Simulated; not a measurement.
**B started on a Li site in rocksalt LiF, 64 atoms, charge 0**

All numbers come from an electronic-structure code (PAW, plane waves, no spin–orbit coupling) at the single k point (¼, ¼, ¼) without its symmetry partners. The atoms were relaxed with PBEsol in a fixed cell; other functionals are single points on those atoms unless said otherwise. The valence top and gap of the host come from its small cell on a dense mesh, with the band extrema sought between the mesh points, lined up by the mean potential, PBEsol gap 9.05 eV, HSE06 gap 11.54 eV.

Relaxed structure:

```cif
data_structure
_symmetry_space_group_name_H-M 'P 1'
_symmetry_Int_Tables_number 1
_cell_length_a 8.0152
_cell_length_b 8.0152
_cell_length_c 8.0152
_cell_angle_alpha 90.000
_cell_angle_beta 90.000
_cell_angle_gamma 90.000
_cell_volume 514.92
loop_
_atom_site_label
_atom_site_type_symbol
_atom_site_fract_x
_atom_site_fract_y
_atom_site_fract_z
_atom_site_occupancy
F1 F 0.25020 0.99898 0.99901 1
F2 F 0.24889 0.01538 0.50040 1
F3 F 0.24883 0.50042 0.01496 1
F4 F 0.20181 0.49732 0.49762 1
F5 F 0.75117 0.99776 0.99769 1
F6 F 0.75287 0.00637 0.49996 1
F7 F 0.75290 0.50001 0.00613 1
F8 F 0.72895 0.48011 0.47991 1
F9 F 0.00224 0.24885 0.99772 1
F10 F 0.99361 0.24712 0.49996 1
F11 F 0.00101 0.74979 0.99900 1
F12 F 0.98462 0.75114 0.50035 1
F13 F 0.50000 0.24707 0.00612 1
F14 F 0.51992 0.27085 0.47986 1
F15 F 0.49961 0.75120 0.01490 1
F16 F 0.50274 0.79805 0.49755 1
F17 F 0.00230 0.99772 0.24887 1
F18 F 0.00097 0.99901 0.74973 1
F19 F 0.99370 0.50000 0.24707 1
F20 F 0.98481 0.50039 0.75118 1
F21 F 0.50000 0.00625 0.24703 1
F22 F 0.49960 0.01513 0.75118 1
F23 F 0.52022 0.47979 0.27009 1
F24 F 0.50255 0.49743 0.79751 1
F25 F 0.24990 0.25141 0.25129 1
F26 F 0.25170 0.25601 0.74835 1
F27 F 0.25186 0.74820 0.25610 1
F28 F 0.25407 0.74588 0.74582 1
F29 F 0.75715 0.24284 0.24281 1
F30 F 0.74858 0.25141 0.75000 1
F31 F 0.74859 0.75008 0.25128 1
F32 F 0.74397 0.74826 0.74826 1
Li1 Li 0.00316 0.99685 0.99685 1
Li2 Li 0.00445 0.99557 0.50189 1
Li3 Li 0.00436 0.50196 0.99560 1
Li4 Li 0.98272 0.50554 0.50546 1
Li5 Li 0.49802 0.99562 0.99556 1
Li6 Li 0.49445 0.01721 0.50548 1
Li7 Li 0.49454 0.50548 0.01682 1
Li8 Li 0.24877 0.25274 0.99970 1
Li9 Li 0.23230 0.26066 0.49961 1
Li10 Li 0.25286 0.74714 0.99984 1
Li11 Li 0.27272 0.72728 0.49883 1
Li12 Li 0.75360 0.24639 0.99891 1
Li13 Li 0.76526 0.23470 0.49846 1
Li14 Li 0.74724 0.75120 0.99963 1
Li15 Li 0.73942 0.76773 0.49957 1
Li16 Li 0.24885 0.99968 0.25291 1
Li17 Li 0.25286 0.99979 0.74700 1
Li18 Li 0.23239 0.49951 0.26060 1
Li19 Li 0.27151 0.49877 0.72850 1
Li20 Li 0.75361 0.99898 0.24638 1
Li21 Li 0.74720 0.99973 0.75107 1
Li22 Li 0.76533 0.49862 0.23448 1
Li23 Li 0.73947 0.49960 0.76760 1
Li24 Li 0.00103 0.24641 0.24643 1
Li25 Li 0.00024 0.25278 0.75109 1
Li26 Li 0.00033 0.75114 0.25289 1
Li27 Li 0.00021 0.74712 0.74698 1
Li28 Li 0.50138 0.23460 0.23446 1
Li29 Li 0.50038 0.26052 0.76758 1
Li30 Li 0.50051 0.76761 0.26050 1
Li31 Li 0.50121 0.72837 0.72840 1
B1 B 0.52855 0.47134 0.47076 1
```

Chemical potentials μ are those of reference phases of the elements at zero temperature by the same functional (the usual solids, diamond for C, grey Sn, and the molecules H2, N2, O2, F2, Cl2, Br2 and S8).

```csv
functional,E(defect) − E(host) − Σ nμ + q·E_VBM (eV),monopole (eV),alignment (eV),formation energy at E_F = VBM (eV),moment (μB),"wall time, shared host"
PBEsol,8.01,0.00,0.00,8.01,0 (no spin),30 s on NVIDIA H100 (relaxation)
HSE06,8.37,0.00,0.00,8.37,0 (no spin),33 s on NVIDIA H100
```

HSE06 one-electron levels near the gap (the ten most localised at most), from the host's valence top:

| level (eV) | spin | filling | atoms sharing it | element of the atom with most weight |
| --- | --- | --- | --- | --- |
| 6.05 | both | 2.00 | 2.7 | B |
| 11.68 | both | 0.00 | 15.7 | B |

All elements are taken at their own reference at once; growth conditions shift these energies, within the limits that competing phases set.

One k point and a cell of this size can leave errors of several tenths of an eV in such numbers.
